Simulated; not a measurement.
The cell below belongs to a search over invented structures; it isn't taken from experiment.

Input and command of a plane-wave DFT calculation:

```yaml
crystal:
  lattice:
    - [3.7415738321, 0.0, 0.0]
    - [-0.0037824179, 6.3478845166, 0.0]
    - [-0.5822117707, -1.4197024103, 13.7656429073]
  atoms:
    - { symbol: Mg, position: [0.513344749, 0.5170555065, 0.0003647701] }
    - { symbol: Mg, position: [0.0131220696, 0.0159485179, 0.999937401] }
    - { symbol: Cl, position: [0.9979179803, 0.6612391486, 0.901468304] }
    - { symbol: Cl, position: [0.4992244018, 0.1609815639, 0.9005278102] }
    - { symbol: Cl, position: [0.5282249524, 0.8734294774, 0.0987351108] }
    - { symbol: Cl, position: [0.0292512927, 0.3710403127, 0.0984116761] }
    - { symbol: Cl, position: [0.0782647639, 0.6281718274, 0.4445106878] }
    - { symbol: Cl, position: [0.730430862, 0.2163478899, 0.6740612668] }
    - { symbol: Cl, position: [0.2296809629, 0.8150292072, 0.3439407917] }
    - { symbol: Cl, position: [0.8805379655, 0.2407565485, 0.5380421815] }
basis:
  ecutwfc: 420
kpoints:
  mp_grid: { grid: [8, 4, 2] }
hamiltonian:
  xc: pbe
scf:
  occupations: { method: gaussian, width: 0.02 }
output:
  forces: true
  stress: true
  eigenvalues: true
relax:
  adjacent_minimum: "off"
  f_tol: 0.01
  max_steps: 80
  cell: { stress_tol: 0.05 }
```

```bash
dft run input.yaml --threads 1 --pin off --max-ram 2560MiB --backend cpu --events-out ev --progress --plain --runs-dir out
```

Processor: AMD EPYC 9R45 96-Core Processor (Zen 5), 1 thread, on a host shared with other jobs.

Problem. Estimate time, memory and problem size.

Solution. About 11 min, peak memory 0.78 GiB. It solves 48 bands at 36 k points (after reduction by symmetry) with about 6423 plane waves (on the last cell), in 257 SCF iterations over 33 ionic steps.
